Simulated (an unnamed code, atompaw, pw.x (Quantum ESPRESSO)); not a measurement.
## pw.x on fcc Pa: one setting changed

Potential: PAW, atompaw 4.2.0.5, PBEsol; core [Xe] 4f14 5d10, reference 5f2 6s2 6p6 6d1 7s1.75 7p0.25; waves: 6s (bound): rc 2.00 bohr; 7s (bound): rc 3.00 bohr; 6p (bound): rc 3.00 bohr; 7p (bound): rc 3.00 bohr; 6d (bound): rc 3.00 bohr; 6d channel at 2 Ry: rc 3.00 bohr; 5f (bound): rc 1.60 bohr; 5f channel at 2.25 Ry: rc 3.00 bohr; local part: ultrasoft scheme with l = 4 at 0 Ry, radius 2.35 bohr; core correction: smooth core density matched at 2.60 bohr; augmentation: besselshape compensation charge, radius 2.40 bohr; PAW radius 3.00 bohr; waves and projectors: custom polynom gramschmidtortho.

The reference run (k-mesh 12³, cutoffs 100/900 Ry, Fermi–Dirac 0.01 Ry, mixing_beta 0.4, conv_thr 1e-9, no spin) gives -5.39 GPa at 25.207 Å³/atom, where all-electron LAPW gives -4.48 GPa. This run, with its own iteration cap, changes mixing_beta to 1.8, a wrong or extreme entry chosen on purpose.

```
&control
  calculation='scf', prefix='x', pseudo_dir='./', outdir='./tmp', tstress=.true., disk_io='none'
/
&system
  ibrav=0, nat=1, ntyp=1, ecutwfc=100, ecutrho=900, nbnd=14,
  occupations='smearing', smearing='fd', degauss=0.01
/
&electrons
  conv_thr=1e-09, mixing_beta=1.8, electron_maxstep=70
/
ATOMIC_SPECIES
Pa 1.0 Pa.UPF
CELL_PARAMETERS angstrom
  0.00000000 2.32718221 2.32718221
  2.32718221 0.00000000 2.32718221
  2.32718221 2.32718221 0.00000000
ATOMIC_POSITIONS crystal
Pa 0.0000 0.0000 0.0000
K_POINTS automatic
12 12 12 0 0 0
```

```bash
pw.x < Pa.scf.in > Pa.scf.out
```

How does the run end?

It converges in 16 iterations; the free energy moves by +0.0 meV/atom and the pressure by +0.01 GPa. The result is that of the reference run.

```
Message from routine setup:
     using ibrav=0 with symmetry is DISCOURAGED, use correct ibrav instead
     lattice parameter (alat)  =       6.2193  a.u.
     unit-cell volume          =     170.1053 (a.u.)^3
     number of electrons       =        13.00
     number of Kohn-Sham states=           14
     kinetic-energy cutoff     =     100.0000  Ry
     charge density cutoff     =     900.0000  Ry
     scf convergence threshold =      1.0E-09
     Exchange-correlation= SLA PW PSX PSC
     number of k points=    72  Fermi-Dirac smearing, width (Ry)=  0.0100
     iteration #  1     ecut=   100.00 Ry     beta= 1.80
     total energy              =    -983.03637461 Ry
     estimated scf accuracy    <       0.50195488 Ry
     iteration #  2     ecut=   100.00 Ry     beta= 1.80
     total energy              =    -981.12599117 Ry
     estimated scf accuracy    <      11.62606459 Ry
     iteration #  3     ecut=   100.00 Ry     beta= 1.80
     total energy              =    -983.00743429 Ry
     estimated scf accuracy    <       0.01688717 Ry
     iteration #  4     ecut=   100.00 Ry     beta= 1.80
     total energy              =    -983.00829436 Ry
     estimated scf accuracy    <       0.00570312 Ry
     iteration #  5     ecut=   100.00 Ry     beta= 1.80
     total energy              =    -983.00749774 Ry
     estimated scf accuracy    <       0.00163931 Ry
     iteration #  6     ecut=   100.00 Ry     beta= 1.80
     total energy              =    -983.00802970 Ry
     estimated scf accuracy    <       0.00014622 Ry
     [... 4 iterations left out ...]
     iteration # 11     ecut=   100.00 Ry     beta= 1.80
     total energy              =    -983.00804450 Ry
     estimated scf accuracy    <       0.00001116 Ry
     iteration # 12     ecut=   100.00 Ry     beta= 1.80
     total energy              =    -983.00804276 Ry
     estimated scf accuracy    <       0.00000713 Ry
     iteration # 13     ecut=   100.00 Ry     beta= 1.80
     total energy              =    -983.00804295 Ry
     estimated scf accuracy    <       0.00000062 Ry
     iteration # 14     ecut=   100.00 Ry     beta= 1.80
     total energy              =    -983.00804287 Ry
     estimated scf accuracy    <       0.00000056 Ry
     iteration # 15     ecut=   100.00 Ry     beta= 1.80
     total energy              =    -983.00804288 Ry
     estimated scf accuracy    <       0.00000003 Ry
     iteration # 16     ecut=   100.00 Ry     beta= 1.80
     the Fermi energy is    19.6263 ev
!    total energy              =    -983.00804288 Ry
     estimated scf accuracy    <          9.5E-10 Ry
     smearing contrib. (-TS)   =      -0.00849607 Ry
     The total energy is F=E-TS. E is the sum of the following terms:
     one-electron contribution =      11.44997632 Ry
     hartree contribution      =       7.82995560 Ry
     xc contribution           =     -11.20824337 Ry
     ewald contribution        =     -88.09550084 Ry
     one-center paw contrib.   =    -902.97573452 Ry
     convergence has been achieved in  16 iterations
          total   stress  (Ry/bohr**3)                   (kbar)     P=      -53.78
     Message from routine punch:
     Nothing written, as per user request (disk_io='none')
```

The run took about 52 s on one core of a shared host (AMD EPYC 9R45 96-Core Processor, 96 threads, 376 GiB, load 10).

Quantum ESPRESSO was version 7.5.
